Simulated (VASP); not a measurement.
# Settings for SiC: RPA pressure from two volumes

SiC, F-43m (no. 216), 2 atoms in the cell. PBE, RPA total energies; PAW potentials Si_GW, C_GW (PBE set). VASP 6.6.1.

Wanted: pressure from correlation alone within 0.3 GPa.

Long-wave limit: left out; k mesh of the exchange step: 6 × 6 × 6; Volumes (share of the given one): 0.97, 1.03.

## k mesh of the correlation step

| k mesh of the correlation step | Pressure from correlation alone (GPa) | Time (s) |
|---|---|---|
| 2x2x2 | 1.71 | 50 |
| 3x3x3 | 2.45 | 75 |
| 4x4x4 | 2.25 | 207 |
| 5x5x5 (reference) | 2.27 | 367 |

## Question

The rows run from the loosest to the tightest. For each series: choose the loosest value from which every tighter one stays within the tolerance.

## Answer

- k mesh of the correlation step: 3x3x3

## The input

INCAR.step1:
```
  ALGO = Normal
  EDIFF = 1E-8
  ENCUT = 500
  GGA = PE
  ISMEAR = 0
  KPAR = 4
  LASPH = True
  LCHARG = False
  LREAL = False
  LWAVE = True
  PREC = Accurate
  SIGMA = 0.05
```

INCAR.step2, as INCAR.step1 but for:
```
- ALGO = Normal
- LWAVE = True
+ AEXX = 1.0
+ AGGAC = 0.0
+ ALDAC = 0.0
+ ALGO = Eigenval
+ HFRCUT = -1
+ LHFCALC = True
+ LWAVE = False
+ NELM = 1
+ PRECFOCK = Fast
```

INCAR.step3:
```
  ALGO = ACFDT
  EDIFF = 1E-8
  ENCUT = 500
  GGA = PE
  ISMEAR = 0
  LASPH = True
  LCHARG = False
  LREAL = False
  LWAVE = False
  NOMEGA = 12
  PREC = Accurate
  PRECFOCK = Fast
  SIGMA = 0.05
```

KPOINTS.step1:
```
k-points
0
Gamma
  6 6 6
```

KPOINTS.step3:
```
Automatic mesh
0
Gamma
  3 3 3
  0 0 0
```

POSCAR.step1:
```
SiC
1.0
    0.0000000000      2.1569883941      2.1569883941
    2.1569883941      0.0000000000      2.1569883941
    2.1569883941      2.1569883941      0.0000000000
Si C
1 1
Direct
    0.0000000000      0.0000000000      0.0000000000
    0.7500000000      0.7500000000      0.7500000000
```

POSCAR.step4:
```
SiC
1.0
    0.0000000000      2.2005756606      2.2005756606
    2.2005756606      0.0000000000      2.2005756606
    2.2005756606      2.2005756606      0.0000000000
Si C
1 1
Direct
    0.0000000000      0.0000000000      0.0000000000
    0.7500000000      0.7500000000      0.7500000000
```

Commands (each step's output is kept before the next begins):
```
cat potpaw_PBE.64/Si_GW/POTCAR potpaw_PBE.64/C_GW/POTCAR > POTCAR
cp INCAR.step1 INCAR
cp KPOINTS.step1 KPOINTS
cp POSCAR.step1 POSCAR
mpirun -np 4 vasp_std > vasp.out
cp INCAR.step2 INCAR
mpirun -np 4 vasp_std > vasp.out
rm WAVECAR CHG
cp INCAR.step3 INCAR
cp KPOINTS.step3 KPOINTS
mpirun -np 4 vasp_std > vasp.out
rm WAVECAR CHG
cp INCAR.step1 INCAR
cp KPOINTS.step1 KPOINTS
cp POSCAR.step4 POSCAR
mpirun -np 4 vasp_std > vasp.out
cp INCAR.step2 INCAR
mpirun -np 4 vasp_std > vasp.out
rm WAVECAR CHG
cp INCAR.step3 INCAR
cp KPOINTS.step3 KPOINTS
mpirun -np 4 vasp_std > vasp.out
```

The chosen input took VASP 6.6.1 75 s on 4 cores (Intel Xeon Platinum 8488C (Sapphire Rapids)), a shared host.
